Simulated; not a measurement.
**TlCl: the band gap up the ladder of functionals**

The task here is to estimate one member of a computed series from the others.

Code: an electronic-structure code. PAW datasets, plane waves. Note: simulated data, non-magnetic, for a generated structure that need not be the stable one.

## Starting point

The cell was relaxed beforehand with r2SCAN.

Space group Fm-3m (No. 225), cubic; conventional cell a = 6.433 Å, 33.27 Å³ an atom. Near Tl stand 6 Cl at 3.22 Å; near Cl stand 6 Tl at 3.22 Å.

The structure in full:

```
Tl Cl
1.0
     0.00000    3.21636    3.21636
     3.21636    0.00000    3.21636
     3.21636    3.21636    0.00000
Tl Cl
1 1
Cartesian
  0.0000 0.0000 0.0000
  3.2164 3.2164 3.2164
```

The first run:

input.yaml reads:

```yaml
crystal:
  lattice:
    - [0.0, 3.2163560813, 3.2163560813]
    - [3.2163560813, 0.0, 3.2163560813]
    - [3.2163560813, 3.2163560813, 0.0]
  atoms:
    - { symbol: Tl, position: [0.0, 0.0, 0.0] }
    - { symbol: Cl, position: [0.5, 0.5, 0.5] }
kpoints:
  mp_grid: { grid: [8, 8, 8] }
  band_path:
    path:
      - [[0.0, 0.0, 0.0], [0.5, 3.118906438237e-35, 0.5], [0.625, 0.25, 0.625]]
      - [[0.375, 0.375, 0.75], [0.0, 0.0, 0.0], [0.5, 0.5, 0.5], [0.5, 0.25, 0.75], [0.5, 3.118906438237e-35, 0.5]]
    npoints: 10
hamiltonian:
  xc: pbe
scf:
  occupations: { method: fermi_dirac, width: 0.02 }
  n_extra_bands: 4
output:
  forces: true
  stress: true
  eigenvalues: true
  write_density: true
  write_potential: true
  elf: true
  volumetric_format: npy
```

Command:

```bash
dft run input.yaml --threads 2 --pin off --max-ram 2211MiB --backend cpu --events-out ev --progress --plain --runs-dir out
```

Steps of the session up to this table: PBE band path; Single point with r2SCAN; HSE06; PBE+SOC at the same geometry; PBE0 at the same geometry; LDA; Quasiparticle levels, G0W0@PBE; One-shot GW from PBE; Single point with DDH-PBE0; HSE06+SOC; r2SCANh; LC-ωPBE at the same geometry.

One table of the session follows, with a row left open; its other results are not shown here.

| level | gap (eV) |
| --- | --- |
| PBE | 2.41 |
| r2SCAN | 2.71 |
| HSE06 | 3.16 |
| PBE+SOC | 2.18 |
| PBE0 | 3.82 |
| LDA | 2.16 |
| G0W0@PBE (198 empty bands) | 3.66 |
| G0W0@PBE (493 empty bands) | 3.84 |
| DDH-PBE0 | 3.74 |
| HSE06+SOC | ? |
| r2SCANh | 3.23 |
| LC-ωPBE | 7.59 |

**Question.** Estimate the row for HSE06+SOC.

**Answer.** gap (eV): 2.94. In the column «gap (eV)» it lies between r2SCAN (2.71) and HSE06 (3.16).

Meshes: PBE 8×8×8, r2SCAN 8×8×8, HSE06 6×6×6, PBE+SOC 8×8×8, PBE0 6×6×6, LDA 8×8×8, DDH-PBE0 6×6×6, HSE06+SOC 4×4×4, r2SCANh 6×6×6, LC-ωPBE 6×6×6.

LDA gives the least gap, 2.16 eV, and LC-ωPBE the largest, 7.59 eV. PBE reaches 63 % of the G0W0@PBE value, and r2SCAN 71 %. PBE0 lies 0.67 eV above HSE06, which differs from it by screening the long-range exchange. G0W0 values are finite-basis, finite-mesh values.

Caveats from the session: Warnings in the runs' records: stress exchange threshold loose, stress scf threshold loose.

Cost: 12 timed runs behind this (inputs of 2 atoms) took 1.8 s to 2.7 min of wall time each (median 85 s), on 2 threads of Intel Xeon Platinum 8259CL (Skylake/Cascade Lake). Of these: LDA single point, 1.8 s; PBE band structure, 2.6 s; r2SCAN single point, 4.7 s; PBE0 single point, 99 s; HSE06 single point, 99 s; r2SCANh single point, 2.4 min. Each time covers all that its run computed. The hosts were shared with other jobs. The program was a development build.
